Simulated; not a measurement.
# Forms of Cu5SnO2: one energy to predict

Theory: DFT PBE, scalar-relativistic, plane waves, PAW. Settings: cutoff 420 eV, Γ-centred meshes spaced at most about 0.3 Å⁻¹, and about 0.25 Å⁻¹ or finer for metals (2π included), Gaussian smearing. No spin polarisation.

Temperature and zero-point effects are left out. Rows are sorted by volume; energies count from the lowest form computed. Coordination counts Cu or Sn atoms around O (for each partner element, those within 1.25 times its shortest distance or 1.15 times the sum of covalent radii, where it is the nearest in units of that sum or under 1.3). The table shows 5 of 6 forms computed.

```csv
row,form,source,atoms,coordination,V (Å³/atom),gap on mesh (eV),ΔE (meV/atom)
1,I4/mmm,invented,8,O 4,13.6,0,79
2,I4/mmm,invented,8,O 4,13.8,0,88
3,P-3m1,invented,8,O 4,14.0,0,110
4,P-3m1,invented,8,O 4,14.1,0,0
5,P4/mmm,invented,8,O 4,14.8,0,?
```

The cell of row 5:

```cif
data_structure
_symmetry_space_group_name_H-M 'P 1'
_symmetry_Int_Tables_number 1
_cell_length_a 4.3157
_cell_length_b 4.3157
_cell_length_c 6.3668
_cell_angle_alpha 90.000
_cell_angle_beta 90.000
_cell_angle_gamma 90.000
_cell_volume 118.58
loop_
_atom_site_label
_atom_site_type_symbol
_atom_site_fract_x
_atom_site_fract_y
_atom_site_fract_z
_atom_site_occupancy
Cu1 Cu 0.50000 0.00000 0.31400 1
Cu2 Cu 0.50000 0.00000 0.68600 1
Cu3 Cu 0.00000 0.50000 0.31400 1
Cu4 Cu 0.00000 0.50000 0.68600 1
Cu5 Cu 0.50000 0.50000 0.50000 1
Sn1 Sn 0.00000 0.00000 0.00000 1
O1 O 0.50000 0.00000 0.00000 1
O2 O 0.00000 0.50000 0.00000 1
```

Problem. Estimate the missing energy, and say where the row ranks.

Solution. 107 meV/atom, which puts it above row 2 and level, within the accuracy, with row 3. Counting Cu or Sn atoms around O, row 5 and the lowest form (row 4) both have O 4.

An observed structure of this formula, if there is one, may be missing.

The k mesh leaves some 4 meV/atom of noise in the energy of each metallic cell. In P-3m1 at 14.1 Å³/atom, I4/mmm at 13.6 Å³/atom, I4/mmm at 13.8 Å³/atom, P4/mmm, P-3m1 at 14.0 Å³/atom an odd number of electrons in the primitive cell allows no gap without spin; a larger cell or a magnetic state could open one. A magnetic state wasn't ruled out in cells without spin, among them P-3m1 at 14.1 Å³/atom, I4/mmm at 13.6 Å³/atom, I4/mmm at 13.8 Å³/atom, P4/mmm, P-3m1 at 14.0 Å³/atom. No Hubbard U is applied to the 3d shell of Cu. Cells relaxed within their symmetry can be saddle points. Some structure types and database cells were kept out of the candidates from the start, so a known form may be missing.

Neither volume nor the oxygen coordination number accounts for the energy order. Rows 3 and 4 share a space group, have nearly equal volumes and both have fourfold oxygen, yet they lie 110 meV/atom apart. The difference probably lies in which metals surround oxygen and in the shape of that environment, which the count doesn't resolve.

The cell of row 5 suggests why a high energy is plausible there. Flat Sn–O sheets alternate with copper slabs held together by Cu–Cu contacts. Each oxygen has two Sn and two Cu neighbours in a square plane rather than a tetrahedron, and tin has only four oxygen neighbours, also in a plane, whereas Sn(IV) usually prefers an octahedron. The separation into oxide and metal does suit the chemistry, since tin binds oxygen more strongly than copper does, and it probably offsets part of that cost. The same preference makes decomposition into copper and SnO2 the natural test of stability, which energies relative to the lowest form can't provide.
